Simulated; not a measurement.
The elements of this relaxed trial crystal are hidden behind letters.

```
lattice vectors (Å)
   3.3257    0.0000    0.0000
  -1.6629    2.8801    0.0000
   0.0000    0.0000    8.5471
fractional positions
X 0.0000 0.0000 0.3412
X 0.0000 0.0000 0.6588
X 0.0000 0.0000 0.0000
Z 0.3333 0.6667 0.8307
Z 0.6667 0.3333 0.1693
```

Level of theory: DFT PBE, scalar-relativistic, plane waves, PAW. Cutoff 420 eV, Γ-centred 12×12×4 mesh (5-atom cell), Gaussian smearing of 0.10 eV, no spin polarisation.

| Property | Result |
| --- | --- |
| Space group | P-3m1 (No. 164) |
| Conventional cell | a = 3.326 Å, c = 8.547 Å |
| Volume per atom | 16.37 Å³ |
| Density | 7.49 g/cm³ |
| Energy over the elements | −0.68 eV/atom |
| Gap on the 12×12×4 mesh of the 5-atom cell | 0 eV (a metal) |

Energies are uncorrected and count from the elements' standard states at the same level.

Problem. X is a d-block element of period 5 and Z is a p-block element of period 2. Which elements are they?

Solution. X = Cd, Z = O, so the formula is Cd3O2. Density times volume gives a mean mass of 7.49 × 16.37/1.6605 = 73.8 u per atom, and this set has 73.8 u. Among the elements that the hints allow, noble gases aside, only these give it. Cd on a site of symmetry 3m has 3 O at 2.42 Å, 1 Cd at 2.71 Å and 1 Cd at 2.92 Å; around Cd on a site of symmetry -3m lie 6 O at 2.40 Å and 2 Cd at 2.92 Å; around O lie 6 Cd at 2.40–2.42 Å.

Symmetry constrained the relaxation, so the result can be a saddle point. Another cell of the same search, in R-3m, lies 90 meV/atom lower, so this cell isn't the stable form at this level.

Wall time of the runs with 5 atoms in the input, where recorded: PBE single point (2 runs), 9.2 to 9.3 s each; PBE cell relaxation (3 runs), 21 s to 2.2 min each. They ran on one thread of Arm Neoverse V2. Launch command: `dft run input.yaml --threads 1 --pin off --max-ram 2560MiB --backend cpu --events-out ev --progress --plain --runs-dir out`. This isn't a like-for-like benchmark. The hosts were shared with other jobs. The program was a development build.
